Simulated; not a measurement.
Structure: AlBP₂, ordered on the zincblende lattice (R3m) with 8 atoms a cell, at its r2SCAN minimum. The symmetry is R3m (No. 160, trigonal); a = 3.530 Å, c = 35.543 Å in the conventional setting, 15.98 Å³ an atom. Around B lie 4 P at 1.98–2.13 Å; around B lie 4 P at 1.96–2.13 Å; around Al lie 4 P at 2.26–2.37 Å; around Al lie 4 P at 2.26–2.34 Å; around P lie 4 B at 1.96–2.13 Å; around P lie 3 B at 2.13 Å and 1 Al at 2.37 Å; around P lie 4 Al at 2.26–2.34 Å; around P lie 1 B at 1.98 Å and 3 Al at 2.26 Å.

```
B Al P
1.0
     1.76502    1.01903   11.84782
    -1.76502    1.01903   11.84782
     0.00000   -2.03807   11.84782
B Al P
2 2 4
Direct
  0.99563 0.99563 0.99563
  0.25649 0.25649 0.25649
  0.50570 0.50570 0.50570
  0.74552 0.74552 0.74552
  0.31163 0.31163 0.31163
  0.57245 0.57245 0.57245
  0.81136 0.81136 0.81136
  0.05123 0.05123 0.05123
```

3 runs of a PAW code on this cell differ in the functional (and in the settings that go with it). Levels are in eV from each run's valence top; v1 is the last filled band, c1 the first empty one.

Run A, mean stress +1.2 GPa (compression positive):

| point | v5 | v3 | v1 | c1 | c2 | c3 |
| --- | --- | --- | --- | --- | --- | --- |
| Γ | -0.87 | -0.45 | 0.00 | 1.30 | 1.90 | 2.43 |
| T | -1.56 | -0.40 | -0.06 | 1.29 | 1.98 | 2.67 |
| H₂ | -4.44 | -3.31 | -2.73 | 1.81 | 2.09 | 2.69 |
| L | -3.13 | -2.70 | -1.36 | 0.88 | 1.33 | 1.94 |

Run B, mean stress 0.0 GPa (compression positive):

| point | v5 | v3 | v1 | c1 | c2 | c3 |
| --- | --- | --- | --- | --- | --- | --- |
| Γ | -0.87 | -0.49 | 0.00 | 1.55 | 2.21 | 2.74 |
| T | -1.57 | -0.44 | -0.06 | 1.54 | 2.28 | 3.00 |
| H₂ | -4.60 | -3.43 | -2.85 | 2.12 | 2.42 | 3.03 |
| L | -3.26 | -2.78 | -1.43 | 1.12 | 1.62 | 2.21 |

Run C, mean stress -0.8 GPa (compression positive):

| point | v5 | v3 | v1 | c1 | c2 | c3 |
| --- | --- | --- | --- | --- | --- | --- |
| Γ | -0.92 | -0.52 | 0.00 | 2.11 | 2.77 | 3.30 |
| T | -1.62 | -0.46 | -0.06 | 2.11 | 2.87 | 3.49 |
| H₂ | -4.86 | -3.59 | -2.95 | 2.55 | 2.86 | 3.48 |
| L | -3.37 | -2.90 | -1.50 | 1.60 | 2.01 | 2.72 |

**Question.** Match the runs to PBE, r2SCAN, HSE06.

**Answer.** A is PBE, B is r2SCAN, C is HSE06. In order of the gap: PBE 0.65, r2SCAN 0.93, HSE06 1.31 eV. The stress vanishes for r2SCAN, which relaxed the cell.

Simulation only: spin-unpolarised, and no claim that this is the phase found in nature.

The program warns that its thresholds are loose for a hybrid's stress.

Wall times with 8 atoms in the input: PBE band structure, 6.8 s; r2SCAN single point, 14 s; PBE relaxation, 29 s; r2SCAN relaxation, 36 s; HSE06 single point, 4.2 min. They ran on 4 threads of Arm Neoverse V2. Launch command: `dft run input.yaml --threads 4 --pin off --max-ram 6451MiB --backend cpu --events-out ev --progress --plain --runs-dir out`. Each time covers all that its run computed. The hosts were shared, and the program was a development build.
